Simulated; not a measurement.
Level of theory: DFT PBE, scalar-relativistic, plane waves, PAW, and for the lanthanide a 4f-in-core norm-conserving potential. Settings: cutoff 690 eV, Γ-centred meshes spaced at most about 0.3 Å⁻¹, and about 0.25 Å⁻¹ or finer for metals (2π included), Gaussian smearing. No spin polarisation in the final relaxations.

All energies are static (0 K, no zero-point motion).

Two relaxed structures of TbSbC2:

1.

```cif
data_structure
_symmetry_space_group_name_H-M 'Cmmm'
_symmetry_Int_Tables_number 65
_cell_length_a 6.0142
_cell_length_b 6.8719
_cell_length_c 4.6535
_cell_angle_alpha 90.000
_cell_angle_beta 90.000
_cell_angle_gamma 90.000
_cell_volume 192.33
loop_
_atom_site_label
_atom_site_type_symbol
_atom_site_symmetry_multiplicity
_atom_site_Wyckoff_symbol
_atom_site_fract_x
_atom_site_fract_y
_atom_site_fract_z
_atom_site_occupancy
Tb1 Tb 2 d 0.00000 0.00000 0.50000 1
Sb1 Sb 2 b 0.50000 0.00000 0.00000 1
C1 C 4 g 0.10819 0.00000 0.00000 1
```

2.

```cif
data_structure
_symmetry_space_group_name_H-M 'P4/mmm'
_symmetry_Int_Tables_number 123
_cell_length_a 3.5336
_cell_length_b 3.5336
_cell_length_c 4.9639
_cell_angle_alpha 90.000
_cell_angle_beta 90.000
_cell_angle_gamma 90.000
_cell_volume 61.98
loop_
_atom_site_label
_atom_site_type_symbol
_atom_site_symmetry_multiplicity
_atom_site_Wyckoff_symbol
_atom_site_fract_x
_atom_site_fract_y
_atom_site_fract_z
_atom_site_occupancy
Tb1 Tb 1 a 0.00000 0.00000 0.00000 1
Sb1 Sb 1 d 0.50000 0.50000 0.50000 1
C1 C 1 b 0.00000 0.00000 0.50000 1
C2 C 1 c 0.50000 0.50000 0.00000 1
```

Question: Which is lower in energy, and by how much?

Answer: Cell 1 is lower, by 39 meV/atom. Cell 1 has space group Cmmm (No. 65), 24.0 Å³/atom and no gap on its mesh; cell 2 has space group P4/mmm (No. 123), 15.5 Å³/atom and no gap. Counting C or Sb atoms around Tb (for each partner element, those within 1.25 times its shortest distance or 1.15 times the sum of covalent radii, where it is the nearest in units of that sum or under 1.3; a plus sign parts groups by distance over the sum of covalent radii), cell 1 has Tb 4+8 and cell 2 has Tb 6+8. Cell 1 holds C–C pairs (shortest 1.30 Å); in cell 2 the shortest C–C distance is 3.52 Å. The lower one is the more open, so pressure narrows the difference. Even the lower one lies +0.76 eV/atom against the reference forms of the elements (uncorrected), so neither is stable at this level. In cell 1, Tb has 4 C at 2.42 Å, 4 Sb at 3.80 Å and 4 Sb at 4.15 Å; around Sb lie 2 C at 2.36 Å; C is surrounded by 1 C at 1.30 Å, 1 Sb at 2.36 Å and 2 Tb at 2.42 Å. In cell 2, around Tb lie 6 C at 2.48–2.50 Å, 8 Sb at 3.52 Å and 4 Tb at 3.53 Å; Sb is surrounded by 6 C at 2.48–2.50 Å, 8 Tb at 3.52 Å and 4 Sb at 3.53 Å; around C on its first site lie 2 Tb at 2.48 Å and 4 Sb at 2.50 Å; 1 more site not described. Both come from invented guesses. A third cell relaxed alike, in Amm2, lies 201 meV/atom below the lower of the two.

These runs have no spin–orbit coupling, which can matter for Sb. Cells relaxed within their symmetry can be saddle points.

The lanthanide is trivalent by construction, without f bands, f moments or other valences.

Cost: 3 of the runs behind this (PBE cell relaxation; inputs of 4 atoms) needed 3.2 to 11 min of wall time each, on one thread of Intel Xeon at 2.7 GHz. Launch command: `dft run input.yaml --threads 1 --pin off --max-ram 2560MiB --backend cpu --events-out ev --progress --plain --runs-dir out`. The hosts were shared with other jobs. The program was a development build.
